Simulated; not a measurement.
Computed with an electronic-structure code, DFT PBE, scalar-relativistic, plane waves, PAW. Settings: cutoff 420 eV, Γ-centred meshes spaced at most about 0.3 Å⁻¹ (2π included), Gaussian smearing. No spin polarisation.

All energies are static (0 K, no zero-point motion).

Two relaxed structures of CsZnSbO3:

A. Space group P1 (No. 1), triclinic, a = 4.104 Å, b = 5.135 Å, c = 7.625 Å, α = 90.2°, β = 104.6°, γ = 113.5°. Cs has 2 O at 2.89–2.90 Å, 2 O at 3.21–3.24 Å, 1 O at 3.50 Å, 1 Zn at 3.86 Å, 3 Sb at 4.06–4.15 Å, 2 Cs at 4.10 Å and 2 Zn at 4.13–4.25 Å; Zn has 1 O at 1.93 Å, 2 O at 2.13 Å, 1 Sb at 2.63 Å, 2 Sb at 3.13–3.14 Å, 2 O at 3.64 Å and 1 Cs at 3.86 Å; Sb is surrounded by 1 O at 1.90 Å, 3 O at 2.05–2.10 Å, 1 Zn at 2.63 Å, 2 Zn at 3.13–3.14 Å, 2 O at 3.81 Å, 3 Cs at 4.06–4.15 Å and 2 Sb at 4.10 Å; around O on its first site lie 1 Sb at 1.90 Å, 2 O at 2.88 Å, 2 Cs at 2.89–2.90 Å and 1 Cs at 3.21 Å; around O on its second site lie 1 Sb at 2.05 Å, 2 Zn at 2.13 Å, 2 O at 2.62 Å and 1 Cs at 3.24 Å; 1 more site not described.

B. Space group P1 (No. 1), triclinic, a = 5.233 Å, b = 5.236 Å, c = 7.196 Å, α = 109.8°, β = 98.9°, γ = 108.4°. Cs is surrounded by 5 O at 3.03–3.22 Å, 1 Zn at 3.65 Å and 1 Sb at 3.87 Å; Zn is surrounded by 3 O at 1.88–1.91 Å, 3 Sb at 3.27–3.44 Å and 1 Cs at 3.65 Å; around Sb lie 3 O at 1.96–1.98 Å, 3 Zn at 3.27–3.44 Å, 1 Cs at 3.87 Å and 2 O at 3.88–3.89 Å; around O on its first site lie 1 Zn at 1.91 Å, 1 Sb at 1.98 Å, 4 O at 2.91–3.33 Å and 2 Cs at 3.08–3.22 Å; O on its second site has 1 Zn at 1.91 Å, 1 Sb at 1.98 Å, 4 O at 2.91–3.33 Å and 2 Cs at 3.08–3.22 Å; 1 more site not described.

Question: Which is lower in energy, and by how much?

Answer: B is lower, by 174 meV/atom. A has space group P1 (No. 1), 23.6 Å³/atom and a gap of 1.80 eV on its mesh; B has space group P1 (No. 1), 28.1 Å³/atom and a gap of 3.21 eV. Counting O atoms around Cs, Sb and Zn (those within 1.25 times the shortest such distance or 1.15 times the sum of covalent radii; a plus sign parts nearer from farther groups), A has Cs 2+3, Zn 1+2, Sb 4 and B has Cs 5, Zn 3, Sb 3. The lower one is the more open, so pressure narrows the difference. Both come from invented guesses.

Spin–orbit coupling, which can matter for Sb, is left out. Kohn–Sham gaps at this level usually fall short of measured ones. The missing spin–orbit coupling can work the other way here. Cells relaxed within their symmetry can be saddle points.
